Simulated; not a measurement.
A trial cell of Mg3ZnO4, before relaxation:

```
Mg Zn O
1.0
    -2.21654    2.21654    4.43308
     2.21654   -2.21654    4.43308
     2.21654    2.21654   -4.43308
Mg Zn O
3 1 4
Direct
  0.50000 0.50000 0.00000
  0.25000 0.75000 0.50000
  0.75000 0.25000 0.50000
  0.00000 0.00000 0.00000
  0.75000 0.75000 0.00000
  0.25000 0.25000 0.00000
  0.00000 0.50000 0.50000
  0.50000 0.00000 0.50000
```

All numbers below come from DFT PBE, scalar-relativistic, plane waves, PAW. Cutoff 420 eV, Gaussian smearing, Γ-centred meshes. Cell and atoms relax first on a coarse mesh, the cell is then made exact in the group found at 0.06 to 0.08 Å, and last on a converged mesh; the steps can't lower the symmetry of their start. No spin polarisation.

A guess keeps its type if space group and coordination stay and the shape of the cell changes little (axis ratios within about 15 %, angles within 6°); the volume may change.

Question: Does this structure survive the relaxation?

Answer: It keeps its type. The symmetry stays I4/mmm (No. 139). The volume per atom shrinks by 10.4 %, from 10.9 to 9.8 Å³. The shortest distance goes from 2.22 Å (Mg–O and Zn–O) to 2.10 Å (Mg–O). The ratio c/a of the conventional cell changes by a factor of 1.00. Counting neighbours within 15 % of an atom's shortest distance, the start has Mg 6, O 6, Zn 6 and the end Mg 6, O 6, Zn 6.

The last run used a 10×10×10 mesh for its 8-atom cell and Gaussian smearing of 0.02 eV. A later test with randomly moved atoms came back to the same energy, though modes that don't fit the test's cell weren't probed.

Cost: of two of the runs behind this (PBE cell relaxation; inputs of 8 atoms), the shorter took 19 s of wall time and the longer 93 s, on one thread of Intel Xeon at 2.7 GHz. Launch command: `dft run input.yaml --threads 1 --pin off --max-ram 2560MiB --backend cpu --events-out ev --progress --plain --runs-dir out`. The hosts were shared with other jobs. The program was a development build.
